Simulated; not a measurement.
# Kick test of a cell of PbI2

It was reached by relaxing an invented guess, and it needn't be the stable form of this composition.

The calculation used DFT PBE, scalar-relativistic, plane waves, PAW. Settings: cutoff 420 eV, Γ-centred mesh 6×6×6 on the computed 3-atom cell, Gaussian smearing of 0.02 eV; no spin polarisation.

The cell below (3 atoms, space group R3m (No. 160)) is relaxed within its symmetry.

```yaml
crystal:
  lattice:
    - [2.25645, 1.30276, 8.23749]
    - [-2.25645, 1.30276, 8.23749]
    - [0.00000, -2.60552, 8.23749]
  atoms:
    - { symbol: Pb, position: [0.00022, 0.00022, 0.00022] }
    - { symbol: I, position: [0.74890, 0.74890, 0.74890] }
    - { symbol: I, position: [0.58488, 0.58488, 0.58488] }
```

For the test a repeat of it with 6 atoms (edges 4.51, 7.82, 8.64 Å) was strained at random (σ = 1.5 % a component), the atoms were moved at random (σ = 0.05 Å), and all was relaxed again on a coarse 4×2×4 mesh (in the run’s order of axes) with 0.10 eV smearing, with no symmetry imposed.

Weakly bound directions are ill-defined at this level, which has no dispersion term. Spin–orbit coupling, which can matter for I and Pb, is left out.

Question: Is the structure stable against such a distortion?

Answer: It returns, within 1 meV/atom of the unmoved cell on that mesh and with the same symmetry when read at 0.1 Å (P1 at 0.01 Å, so small strains and shifts remain). So it is stable against the distortions that fit this cell and that this random move excites. Modes that don't fit the cell aren't tested.

Wall-clock times, where recorded: PBE single point (6 atoms), 9 s; PBE cell relaxation (2 runs, 3 to 6 atoms), 59 to 75 s each. They ran on one thread of Intel Xeon 6975P-C (Granite Rapids). Launch command: `dft run input.yaml --threads 1 --pin off --max-ram 2560MiB --backend cpu --events-out ev --progress --plain --runs-dir out`. This isn't a like-for-like benchmark. The hosts were shared, so the times are rough. The program was a development build.
